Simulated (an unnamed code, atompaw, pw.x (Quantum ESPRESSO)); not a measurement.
## From atom to crystal: PAW (atompaw) potential for titanium (Ti)

* Element: titanium
* Generator: atompaw 4.2.0.5
* Type: PAW
* Functional: LDA (PW92)
* Relativity: scalar-relativistic
* Frozen core: [Ne]
* Valence charge: 12
* Reference configuration: 3s2 3p6 3d2 4s2 4p0
* Partial waves: 3s (bound): rc 1.40 bohr; 4s (bound): rc 1.90 bohr; 3p (bound): rc 1.20 bohr; 4p (bound, empty): rc 2.70 bohr; 3d (bound): rc 2.70 bohr; 3d channel at 4.1 Ry: rc 2.70 bohr
* Local potential: vpsmatchnc scheme with l = 3 at 1 Ry, radius 2.20 bohr
* Core correction: smooth core density matched at 2.60 bohr
* Augmentation charge: sinc compensation charge, radius 2.05 bohr; PAW radius 2.70 bohr; waves and projectors: custom rrkj vanderbiltortho

Crystal test: sc Ti in pw.x 7.5, no spin, 13³ k-points, Fermi–Dirac smearing 0.01 Ry, cutoffs 120/900 Ry. The reference is all-electron LAPW (unnamed code) with the same functional, mesh and smearing; V0 and B0 come from Birch–Murnaghan fits to the pressures at five volumes. Errors are pseudo minus all-electron; Δ is the rms difference of the E(V) curves that follow from these fits, minima aligned, over ±6 % about the mean V0. Mesh and smearing are coarse, so the numbers serve the comparison and aren't converged zero-temperature values; the lattice is a test structure that the element need not adopt.

| V (Å³/atom) | P all-electron (GPa) | P pseudo (GPa) |
| --- | --- | --- |
| 15.983 | 4.62 | 9.28 |
| 16.403 | 1.98 | 6.60 |
| 16.824 | -0.39 | 4.42 |
| 17.245 | -2.51 | 2.31 |
| 17.665 | -4.41 | 0.41 |

All-electron: a0 = 2.559 Å (V0 = 16.75 Å³/atom), B0 = 90.9 GPa.

Pseudopotential: mean pressure error (GPa): +4.75. The pressure does not cross zero within the volumes sampled, so no fit is given. The largest radius (2.70 bohr) exceeds half the bond length (2.42 bohr), so the spheres overlap, which is one possible source of error among others. This is a poor potential for the solid. Note: ghost state, extra bound levels that the all-electron valence spectrum of the same l lacks: p at -0.07 eV. A true bound ghost makes a file unfit for plane-wave use. The logarithmic derivative shows an extra or strongly shifted pseudo pole above the reference energy (p near -0.02 Ry).

At the middle volume, how do free energy and pressure move when the wave cutoff is lowered (ecutrho held at 900 Ry)?

```tsv
cutoff (Ry)	shift of F (meV/atom)	shift of P (GPa)
54	+64.8	-4.85
72	+7.6	+0.23
```

Input at the middle volume:

```
&control
  calculation='scf', prefix='x', pseudo_dir='./', outdir='./tmp', tstress=.true., disk_io='low'
/
&system
  ibrav=0, nat=1, ntyp=1, ecutwfc=120, ecutrho=900, nbnd=14,
  occupations='smearing', smearing='fd', degauss=0.01
/
&electrons
  conv_thr=1e-09, mixing_beta=0.4, electron_maxstep=70
/
ATOMIC_SPECIES
Ti 1.0 Ti.UPF
CELL_PARAMETERS angstrom
  2.56237735 0.00000000 0.00000000
  0.00000000 2.56237735 0.00000000
  0.00000000 0.00000000 2.56237735
ATOMIC_POSITIONS crystal
Ti 0.0000 0.0000 0.0000
K_POINTS automatic
13 13 13 0 0 0
```

```bash
pw.x < Ti.scf.in > Ti.scf.out
```

Lines of the output:

```
Message from routine setup:
     using ibrav=0 with symmetry is DISCOURAGED, use correct ibrav instead
     lattice parameter (alat)  =       4.8422  a.u.
     unit-cell volume          =     113.5340 (a.u.)^3
     number of electrons       =        12.00
     number of Kohn-Sham states=           14
     kinetic-energy cutoff     =     120.0000  Ry
     charge density cutoff     =     900.0000  Ry
     scf convergence threshold =      1.0E-09
     Exchange-correlation= SLA PW NOGX NOGC
     number of k points=    84  Fermi-Dirac smearing, width (Ry)=  0.0100
     iteration #  1     ecut=   120.00 Ry     beta= 0.40
     total energy              =    -179.90616866 Ry
     estimated scf accuracy    <       0.02354550 Ry
     iteration #  2     ecut=   120.00 Ry     beta= 0.40
     total energy              =    -179.93775274 Ry
     estimated scf accuracy    <       0.00302473 Ry
     iteration #  3     ecut=   120.00 Ry     beta= 0.40
     total energy              =    -179.94157178 Ry
     estimated scf accuracy    <       0.00363850 Ry
     iteration #  4     ecut=   120.00 Ry     beta= 0.40
     total energy              =    -179.94121664 Ry
     estimated scf accuracy    <       0.00484326 Ry
     iteration #  5     ecut=   120.00 Ry     beta= 0.40
     total energy              =    -179.94216702 Ry
     estimated scf accuracy    <       0.00021957 Ry
     iteration #  6     ecut=   120.00 Ry     beta= 0.40
     c_bands:  1 eigenvalues not converged
     c_bands:  1 eigenvalues not converged
     c_bands:  1 eigenvalues not converged
     c_bands:  1 eigenvalues not converged
     c_bands:  2 eigenvalues not converged
     c_bands:  2 eigenvalues not converged
     total energy              =    -179.94289756 Ry
     estimated scf accuracy    <       0.00062159 Ry
     iteration #  7     ecut=   120.00 Ry     beta= 0.40
     total energy              =    -179.93714248 Ry
     estimated scf accuracy    <       0.00046879 Ry
     iteration #  8     ecut=   120.00 Ry     beta= 0.40
     total energy              =    -179.92417228 Ry
     estimated scf accuracy    <       0.00247453 Ry
     [... 7 iterations left out ...]
     iteration # 16     ecut=   120.00 Ry     beta= 0.40
     c_bands:  2 eigenvalues not converged
     c_bands:  2 eigenvalues not converged
     [... 82 repeated lines left out ...]
     total energy              =    -179.94591745 Ry
     estimated scf accuracy    <       0.00002237 Ry
     iteration # 17     ecut=   120.00 Ry     beta= 0.40
     [... 84 repeated lines left out ...]
     total energy              =    -179.94600595 Ry
     estimated scf accuracy    <       0.00000017 Ry
     iteration # 18     ecut=   120.00 Ry     beta= 0.40
     [... 18 repeated lines left out ...]
     total energy              =    -179.94600601 Ry
     estimated scf accuracy    <       0.00000047 Ry
     iteration # 19     ecut=   120.00 Ry     beta= 0.40
     [... 17 repeated lines left out ...]
     total energy              =    -179.94600858 Ry
     estimated scf accuracy    <       0.00000007 Ry
     iteration # 20     ecut=   120.00 Ry     beta= 0.40
     total energy              =    -179.94600860 Ry
     estimated scf accuracy    <       0.00000003 Ry
     iteration # 21     ecut=   120.00 Ry     beta= 0.40
     total energy              =    -179.94600845 Ry
     estimated scf accuracy    <       0.00000005 Ry
     iteration # 22     ecut=   120.00 Ry     beta= 0.40
     total energy              =    -179.94600869 Ry
     estimated scf accuracy    <       0.00000001 Ry
     iteration # 23     ecut=   120.00 Ry     beta= 0.40
     [... 2 repeated lines left out ...]
     the Fermi energy is    12.8194 ev
!    total energy              =    -179.94600885 Ry
     estimated scf accuracy    <          1.2E-10 Ry
     smearing contrib. (-TS)   =      -0.00956000 Ry
     convergence has been achieved in  23 iterations
          total   stress  (Ry/bohr**3)                   (kbar)     P=       44.18
```

The 7 pw.x runs together took about 29 min on one core of a shared server CPU.
